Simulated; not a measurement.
Method: DFT PBE, scalar-relativistic, plane waves, PAW. Settings: cutoff 420 eV, Γ-centred meshes spaced at most about 0.3 Å⁻¹, and about 0.25 Å⁻¹ or finer for metals (2π included), Gaussian smearing. No spin polarisation.

Temperature and zero-point effects are left out.

Question: Order these relaxed structures of YHf2O2 by energy, lowest first, with the energy over the lowest of them.
A.

```
Y Hf O
1.0
     3.26154    0.00000    0.00000
    -1.63077    2.82458    0.00000
     0.00000    0.00000    8.14687
Y Hf O
1 2 2
Direct
  0.00000 0.00000 0.00000
  0.66667 0.33333 0.65311
  0.33333 0.66667 0.34689
  0.66667 0.33333 0.16975
  0.33333 0.66667 0.83025
```

B.

```
Y Hf O
1.0
     2.91618    1.68366    4.36874
    -2.91618    1.68366    4.36874
     0.00000   -3.36732    4.36874
Y Hf O
1 2 2
Direct
  0.00000 0.00000 0.00000
  0.69405 0.69405 0.69405
  0.30595 0.30595 0.30595
  0.16619 0.16619 0.16619
  0.83381 0.83381 0.83381
```

C.

```
Y Hf O
1.0
    -2.11231    2.11231    5.66878
     2.11231   -2.11231    5.66878
     2.11231    2.11231   -5.66878
Y Hf O
1 2 2
Direct
  0.00000 0.00000 0.00000
  0.75000 0.25000 0.50000
  0.25000 0.75000 0.50000
  0.20298 0.20298 0.00000
  0.79702 0.79702 0.00000
```

Answer: A (0 meV/atom), C (431 meV/atom), B (801 meV/atom). Forms: A P-3m1; C I4/mmm; B R-3m. Counting O atoms around Hf and Y (those within 1.25 times the shortest such distance or 1.15 times the sum of covalent radii): A has Y 6, Hf 3; C has Y 2, Hf 4; B has Y 2, Hf 1. All come from invented guesses.

Spin–orbit coupling, which can matter for Hf, is left out. In P-3m1, I4/mmm, R-3m an odd number of electrons in the primitive cell allows no gap without spin; a larger cell or a magnetic state could open one. A magnetic state wasn't ruled out in cells without spin, among them P-3m1, I4/mmm, R-3m. Cells relaxed within their symmetry can be saddle points. Some candidate types were left out of the draw beforehand, so a known form may be missing.
